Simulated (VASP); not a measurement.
## From VASP inputs to the unnamed code: CsI (rocksalt)

INCAR

```
ISMEAR = -1
LWAVE = .FALSE.
LCHARG = .FALSE.
NBANDS = 15
NELM = 120
LASPH = .TRUE.
SIGMA = 0.02
ENCUT = 600
LREAL = .FALSE.
ISIF = 3
EDIFFG = -5E-3
IBRION = 2
GGA = CA
NSW = 40
PREC = Accurate
EDIFF = 1E-7
```

KPOINTS

```
KPOINTS created by Atomic Simulation Environment
0
Gamma
6 6 6
0 0 0
```

POSCAR

```
Cs I
 1.0000000000000000
    -0.0000000000000000    3.9209930516631659    3.9209930516631659
     3.9209930516631659   -0.0000000000000000    3.9209930516631659
     3.9209930516631659    3.9209930516631659    0.0000000000000000
 Cs  I
   1   1
Cartesian
  0.0000000000000000 -0.0000000000000000  0.0000000000000000
  3.9209930516631659  3.9209930516631659  3.9209930516631659
```

VASP ran with the recommended LDA PAW datasets (16 valence electrons in the cell).

Problem. Write an unnamed-code input for this cell and level of theory.

Solution. 

```yaml
crystal:
  lattice:
    - [0.0, 3.9209930517, 3.9209930517]
    - [3.9209930517, 0.0, 3.9209930517]
    - [3.9209930517, 3.9209930517, 0.0]
  atoms:
    - { symbol: Cs, position: [0.0, 0.0, 0.0] }
    - { symbol: I, position: [0.5, 0.5, 0.5] }
kpoints:
  mp_grid: { grid: [6, 6, 6] }
hamiltonian:
  xc: lda
scf:
  occupations: { method: fermi_dirac, width: 0.02 }
relax:
  f_tol: 0.005
  cell: {}
```

Other inputs would serve too.

|  | VASP | unnamed code |
| --- | --- | --- |
| relaxed cell vector lengths | 5.281, 5.281, 5.281 Å | 5.276, 5.276, 5.276 Å |
| relaxed cell volume | 104.17 Å³ | 103.83 Å³ |

Each program uses its own PAW datasets. VASP's cell holds 16 valence electrons and the unnamed code's 26. LDA means the Perdew–Zunger form with relativistic exchange in VASP and the Perdew–Wang form in the unnamed code.

Timing: the LDA relaxation behind this (2 atoms in its input) took 29 s of wall time on one MPI rank of Intel Xeon Platinum 8488C. Launch command: `mpirun -np 1 vasp_std`. The host was shared with other jobs.
